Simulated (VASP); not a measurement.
# MgO: molecular dynamics at constant pressure, by LANGEVIN_GAMMA_L and PMASS

MgO, Fm-3m (no. 225), 216 atoms in the cell. PBE, molecular dynamics; PAW potentials Mg, O (PBE set).

| LANGEVIN_GAMMA_L | PMASS | Mean volume (Å³/atom) | Mean temperature of atoms and cell together (K) | Standard error of the mean temperature (K) | Relative fluctuation of the kinetic energy | Canonical value of that fluctuation |
|---|---|---|---|---|---|---|
| 5 | 5 | 9.900 | 704 | 3.7 | 0.056 | 0.056 |
| 5 | 100 | 9.899 | 704 | 3.9 | 0.056 | 0.056 |
| 5 | 1000 | 9.895 | 703 | 3.2 | 0.057 | 0.056 |
| 5 | 10000 | 9.883 | 703 | 3.8 | 0.057 | 0.056 |
| 1 | 500 | 9.899 | 706 | 4.5 | 0.057 | 0.056 |
| 50 | 500 | 9.889 | 704 | 3.5 | 0.056 | 0.056 |

Limits: the forces come from a machine-learned force field (ML_FF) trained on 32 atoms, 2x2x2 mesh in a run that isn't shown, not from a calculation at each step.

## Input of the first row

INCAR:
```
SYSTEM = MgO
ML_LMLFF = .TRUE.       
ML_MODE  = run          
IBRION   = 0              ! ionic algorithm
ISYM     = 0            
ML_OUTBLOCK= 10           
TEBEG    = 700          
TEEND    = 700          
MDALGO   = 3            
ISIF     = 3              ! what is computed and relaxed
LANGEVIN_GAMMA= 5 5          
LANGEVIN_GAMMA_L= 5            
PMASS    = 5            
NSW      = 20000          ! ionic steps
POTIM    = 1.0            ! step
RANDOM_SEED= 249814 0 0    
```

KPOINTS:
```
k-points
0
Gamma
  1 1 1
```

POSCAR:
```
MgO
1.0
   12.5820083562      0.0000000000      0.0000000000
    0.0000000000     12.5820083562      0.0000000000
    0.0000000000      0.0000000000     12.5820083562
Mg O
108 108
Direct
    0.0000000000      0.0000000000      0.0000000000
    0.0000000000      0.0000000000      0.3333333333
    0.0000000000      0.0000000000      0.6666666667
    0.0000000000      0.3333333333      0.0000000000
    0.0000000000      0.3333333333      0.3333333333
    0.0000000000      0.3333333333      0.6666666667
    0.0000000000      0.6666666667      0.0000000000
    0.0000000000      0.6666666667      0.3333333333
    0.0000000000      0.6666666667      0.6666666667
    0.3333333333      0.0000000000      0.0000000000
    0.3333333333      0.0000000000      0.3333333333
    0.3333333333      0.0000000000      0.6666666667
    0.3333333333      0.3333333333      0.0000000000
    0.3333333333      0.3333333333      0.3333333333
    0.3333333333      0.3333333333      0.6666666667
    0.3333333333      0.6666666667      0.0000000000
    0.3333333333      0.6666666667      0.3333333333
    0.3333333333      0.6666666667      0.6666666667
    0.6666666667      0.0000000000      0.0000000000
    0.6666666667      0.0000000000      0.3333333333
    0.6666666667      0.0000000000      0.6666666667
    0.6666666667      0.3333333333      0.0000000000
    0.6666666667      0.3333333333      0.3333333333
    0.6666666667      0.3333333333      0.6666666667
    0.6666666667      0.6666666667      0.0000000000
    0.6666666667      0.6666666667      0.3333333333
    0.6666666667      0.6666666667      0.6666666667
    0.0000000000      0.1666666667      0.1666666667
    0.0000000000      0.1666666667      0.5000000000
    0.0000000000      0.1666666667      0.8333333333
    0.0000000000      0.5000000000      0.1666666667
    0.0000000000      0.5000000000      0.5000000000
    0.0000000000      0.5000000000      0.8333333333
    0.0000000000      0.8333333333      0.1666666667
    0.0000000000      0.8333333333      0.5000000000
    0.0000000000      0.8333333333      0.8333333333
    0.3333333333      0.1666666667      0.1666666667
    0.3333333333      0.1666666667      0.5000000000
    0.3333333333      0.1666666667      0.8333333333
    0.3333333333      0.5000000000      0.1666666667
    0.3333333333      0.5000000000      0.5000000000
    0.3333333333      0.5000000000      0.8333333333
    0.3333333333      0.8333333333      0.1666666667
    0.3333333333      0.8333333333      0.5000000000
    0.3333333333      0.8333333333      0.8333333333
    0.6666666667      0.1666666667      0.1666666667
    0.6666666667      0.1666666667      0.5000000000
    0.6666666667      0.1666666667      0.8333333333
    0.6666666667      0.5000000000      0.1666666667
    0.6666666667      0.5000000000      0.5000000000
    0.6666666667      0.5000000000      0.8333333333
    0.6666666667      0.8333333333      0.1666666667
    0.6666666667      0.8333333333      0.5000000000
    0.6666666667      0.8333333333      0.8333333333
    0.1666666667      0.0000000000      0.1666666667
    0.1666666667      0.0000000000      0.5000000000
    0.1666666667      0.0000000000      0.8333333333
    0.1666666667      0.3333333333      0.1666666667
    0.1666666667      0.3333333333      0.5000000000
    0.1666666667      0.3333333333      0.8333333333
    0.1666666667      0.6666666667      0.1666666667
    0.1666666667      0.6666666667      0.5000000000
    0.1666666667      0.6666666667      0.8333333333
    0.5000000000      0.0000000000      0.1666666667
    0.5000000000      0.0000000000      0.5000000000
    0.5000000000      0.0000000000      0.8333333333
    0.5000000000      0.3333333333      0.1666666667
    0.5000000000      0.3333333333      0.5000000000
    0.5000000000      0.3333333333      0.8333333333
[... 95 lines left out ...]
    0.0000000000      0.0000000000      0.8333333333
    0.0000000000      0.3333333333      0.1666666667
    0.0000000000      0.3333333333      0.5000000000
    0.0000000000      0.3333333333      0.8333333333
    0.0000000000      0.6666666667      0.1666666667
    0.0000000000      0.6666666667      0.5000000000
    0.0000000000      0.6666666667      0.8333333333
    0.3333333333      0.0000000000      0.1666666667
    0.3333333333      0.0000000000      0.5000000000
    0.3333333333      0.0000000000      0.8333333333
    0.3333333333      0.3333333333      0.1666666667
    0.3333333333      0.3333333333      0.5000000000
    0.3333333333      0.3333333333      0.8333333333
    0.3333333333      0.6666666667      0.1666666667
    0.3333333333      0.6666666667      0.5000000000
    0.3333333333      0.6666666667      0.8333333333
    0.6666666667      0.0000000000      0.1666666667
    0.6666666667      0.0000000000      0.5000000000
    0.6666666667      0.0000000000      0.8333333333
    0.6666666667      0.3333333333      0.1666666667
    0.6666666667      0.3333333333      0.5000000000
    0.6666666667      0.3333333333      0.8333333333
    0.6666666667      0.6666666667      0.1666666667
    0.6666666667      0.6666666667      0.5000000000
    0.6666666667      0.6666666667      0.8333333333
    0.0000000000      0.1666666667      0.0000000000
    0.0000000000      0.1666666667      0.3333333333
    0.0000000000      0.1666666667      0.6666666667
    0.0000000000      0.5000000000      0.0000000000
    0.0000000000      0.5000000000      0.3333333333
    0.0000000000      0.5000000000      0.6666666667
    0.0000000000      0.8333333333      0.0000000000
    0.0000000000      0.8333333333      0.3333333333
    0.0000000000      0.8333333333      0.6666666667
    0.3333333333      0.1666666667      0.0000000000
    0.3333333333      0.1666666667      0.3333333333
    0.3333333333      0.1666666667      0.6666666667
    0.3333333333      0.5000000000      0.0000000000
    0.3333333333      0.5000000000      0.3333333333
    0.3333333333      0.5000000000      0.6666666667
    0.3333333333      0.8333333333      0.0000000000
    0.3333333333      0.8333333333      0.3333333333
    0.3333333333      0.8333333333      0.6666666667
    0.6666666667      0.1666666667      0.0000000000
    0.6666666667      0.1666666667      0.3333333333
    0.6666666667      0.1666666667      0.6666666667
    0.6666666667      0.5000000000      0.0000000000
    0.6666666667      0.5000000000      0.3333333333
    0.6666666667      0.5000000000      0.6666666667
    0.6666666667      0.8333333333      0.0000000000
    0.6666666667      0.8333333333      0.3333333333
    0.6666666667      0.8333333333      0.6666666667
```

Commands:
```
cat potpaw_PBE.64/Mg/POTCAR potpaw_PBE.64/O/POTCAR > POTCAR
cp ../ML_FF ML_FF
mpirun -np 8 vasp_std > vasp.out
```

Changes of the last row against the first:
```
- LANGEVIN_GAMMA_L = 5
- PMASS = 5
+ LANGEVIN_GAMMA_L = 50
+ PMASS = 500
```

VASP 6.6.1 took 702 s on 8 cores (Intel Xeon Platinum 8375C @ 2.90GHz (Ice Lake)), a shared host.
